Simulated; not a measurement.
# Molecular dynamics of CsCl-type RbCl

Computed with an electronic-structure code (plane waves, PAW, 420 eV cutoff): PBEsol, scalar-relativistic, no spin polarisation, Γ-centred 2×2×4 mesh, 0.05 eV Gaussian smearing. The datasets are the program's generated set soft_2.

The compound is reported in the structure type of the start.

A 2×2×1 supercell of the relaxed crystal (8 atoms) starts from its ideal positions with Maxwell–Boltzmann velocities for 900 K; NVT with a Langevin thermostat, time step 2.0 fs.

```yaml
crystal:
  lattice:
    - [7.7712100984, 0.0, 0.0]
    - [0.0, 7.7712100984, 0.0]
    - [0.0, 0.0, 3.8856050492]
  atoms:
    - { symbol: Rb, position: [0.0, 0.0, 0.0] }
    - { symbol: Cl, position: [0.25, 0.25, 0.5] }
    - { symbol: Rb, position: [0.0, 0.5, 0.0] }
    - { symbol: Cl, position: [0.25, 0.75, 0.5] }
    - { symbol: Rb, position: [0.5, 0.0, 0.0] }
    - { symbol: Cl, position: [0.75, 0.25, 0.5] }
    - { symbol: Rb, position: [0.5, 0.5, 0.0] }
    - { symbol: Cl, position: [0.75, 0.75, 0.5] }
basis:
  ecutwfc: 420
  ecutrho_ratio: 4
kpoints:
  mp_grid: { grid: [2, 2, 4] }
hamiltonian:
  xc: pbesol
scf:
  occupations: { method: gaussian, width: 0.05 }
output:
  forces: true
  stress: true
  eigenvalues: true
md:
  timestep: 2.0
  n_steps: 30
  ensemble: nvt_langevin
  temperature: 900
  initial_velocities: maxwell_boltzmann
  seed: 799413
```

Launched as:
```sh
dft run input.yaml --threads 8 --pin off --max-ram 12288MiB --backend cpu --events-out ev --progress --plain --runs-dir out
```

Task: How do temperature, potential energy and pressure develop over the first steps?

Result: Kinetic energy flows into the lattice: the temperature goes from 788 K to 544 K after 60 fs and is still falling, with the potential energy 103 meV/atom over the start. Starting from the bottom of their wells, the modes swing together and trade kinetic for potential energy, and the thermostat adds or takes energy besides: kinetic plus potential energy has changed by 71 meV/atom at the last step. On so few atoms its random kicks make the temperature jump from step to step. The run is far too short for thermal averages. The temperature counts 3N degrees of freedom, and the pressure holds the kinetic part.

```
t (fs)  T (K)  E_pot − E_pot(0) (meV/atom)  P (GPa)  rms shift (Å)
   0.0    788                          0.0     0.41          0.000
   2.0    682                          0.2     0.36          0.013
   4.0    765                          0.6     0.41          0.026
   6.0    778                          1.4     0.43          0.039
   8.0    688                          2.4     0.40          0.051
  10.0    696                          3.7     0.43          0.063
  12.0    761                          5.3     0.49          0.075
  14.0    830                          7.2     0.55          0.087
  16.0    964                          9.6     0.65          0.100
  18.0   1008                         12.5     0.72          0.115
  20.0    861                         15.6     0.70          0.128
  22.0    981                         19.1     0.81          0.142
  24.0    969                         23.0     0.87          0.155
  26.0    918                         27.4     0.92          0.169
  28.0    854                         31.9     0.96          0.182
  30.0    881                         36.7     1.06          0.194
  32.0    902                         42.0     1.16          0.207
  34.0    884                         47.8     1.24          0.220
  36.0    755                         53.7     1.28          0.232
  38.0    783                         59.3     1.39          0.244
  40.0    745                         64.9     1.47          0.254
  42.0    638                         70.5     1.52          0.264
  44.0    623                         75.9     1.60          0.274
  46.0    633                         81.2     1.70          0.283
  48.0    683                         86.0     1.81          0.292
  50.0    698                         90.4     1.90          0.300
  52.0    675                         94.5     1.96          0.309
  54.0    645                         97.9     2.02          0.317
  56.0    623                        100.5     2.06          0.324
  58.0    574                        102.1     2.08          0.330
  60.0    544                        102.8     2.09          0.336
```

Positions (Å) and forces (eV/Å) at t = 50.0 fs:

```xyz
8
Lattice="7.771 0.000 0.000 0.000 7.771 0.000 0.000 0.000 3.886" Properties=species:S:1:pos:R:3:forces:R:3 pbc="T T T"
Rb    0.049   -0.009    0.147   -0.522    0.578   -0.517
Cl    1.945    2.076    1.990    0.356   -0.029    0.023
Rb    0.129    3.834    0.102   -0.516   -0.201   -0.244
Cl    1.548    5.986    1.656    1.281   -0.678    0.912
Rb    3.748   -0.061    0.050    0.275    0.348   -0.062
Cl    6.020    1.556    2.224   -0.517    0.695   -0.195
Rb    3.845    4.145   -0.033    0.118   -0.333   -0.077
Cl    5.876    5.859    1.797   -0.475   -0.381    0.160
```

It ran for 36 s on 8 threads of Arm Neoverse V1 (shared host), peak memory 0.69 GiB.

